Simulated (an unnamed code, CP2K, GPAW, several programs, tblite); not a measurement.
**Many methods on one cell: Ag2S (antifluorite)**

Antifluorite Ag2S, relaxed with r2SCAN in the unnamed code, was computed with several methods. It is cubic, Fm-3m (No. 225); a = 6.193 Å in the conventional setting, 19.80 Å³ an atom. S has 8 Ag at 2.68 Å; Ag has 4 S at 2.68 Å. Simulation only: spin-unpolarised, and no claim that this is the phase found in nature.

```cif
data_structure
_symmetry_space_group_name_H-M 'Fm-3m'
_symmetry_Int_Tables_number 225
_cell_length_a 6.1933
_cell_length_b 6.1933
_cell_length_c 6.1933
_cell_angle_alpha 90.000
_cell_angle_beta 90.000
_cell_angle_gamma 90.000
_cell_volume 237.56
loop_
_atom_site_label
_atom_site_type_symbol
_atom_site_symmetry_multiplicity
_atom_site_Wyckoff_symbol
_atom_site_fract_x
_atom_site_fract_y
_atom_site_fract_z
_atom_site_occupancy
S1 S 4 a 0.00000 0.00000 0.00000 1
Ag1 Ag 8 c 0.25000 0.75000 0.75000 1
```

Gaps and times are for a single point on this cell; volume and bulk modulus come from each method's own relaxation or energy curve at fixed shape. Times are rough, from shared hosts (Intel Xeon Platinum 8488C), and each method has its own mesh and cell size. GFN1-xTB (tblite), GFN2-xTB (tblite) treat a cluster of cells at its zone centre, which samples few k points: where these miss a band edge, the gap comes out too large for that reason alone. Gaps from k meshes are read at a limited set of points (mesh, symmetry points, PBE's band edges), so each method's own least gap may be somewhat smaller. xTB and the PM methods were fitted mostly to molecules, and can miss a solid's gap by electronvolts. Minimal bases can be far off for gaps. d marks a direct gap, i an indirect one (no mark: not told apart).

| method | kind | gap (eV) | own volume (Å³/atom) | bulk modulus (GPa) | atoms computed | processor time |
| --- | --- | --- | --- | --- | --- | --- |
| light PBE (260 eV and a coarse mesh) | light plane-wave | 0 | – | – | 3 | 0.69 s |
| PBE | semilocal | 0 | 20.21 | 64 | 3 | 2.1 s |
| r2SCAN | semilocal | 0 | 19.80 | 72 | 3 | 5.2 s |
| GFN1-xTB (tblite) | tight binding | 0.24 | 20.12 | 96 | 96 | – |
| PBE/SZV (CP2K) | small basis | 0 | 21.11 | 73 | 3 | – |
| GFN2-xTB (tblite) | tight binding | 0 | 21.33 | 52 | 96 | – |
| PBE/single zeta (GPAW) | small basis | 0 | – | – | 3 | – |
| PBE/DZVP (CP2K) | small basis | 0 | 20.46 | 63 | 3 | – |

Volumes against r2SCAN's: PBE +2.1 %, GFN1-xTB (tblite) +1.6 %, PBE/SZV (CP2K) +6.6 %, GFN2-xTB (tblite) +7.7 %, PBE/DZVP (CP2K) +3.4 %.

Runs without a result: PM7 (MOPAC) (single point).

With PBE and r2SCAN the bands overlap or touch, or nearly. Semilocal functionals can close a real gap, so this doesn't show a metal; small gaps of other methods may in turn close between the points read or with spin-orbit coupling, and the solid may be a semimetal.

The runs are scalar-relativistic, without spin-orbit coupling.
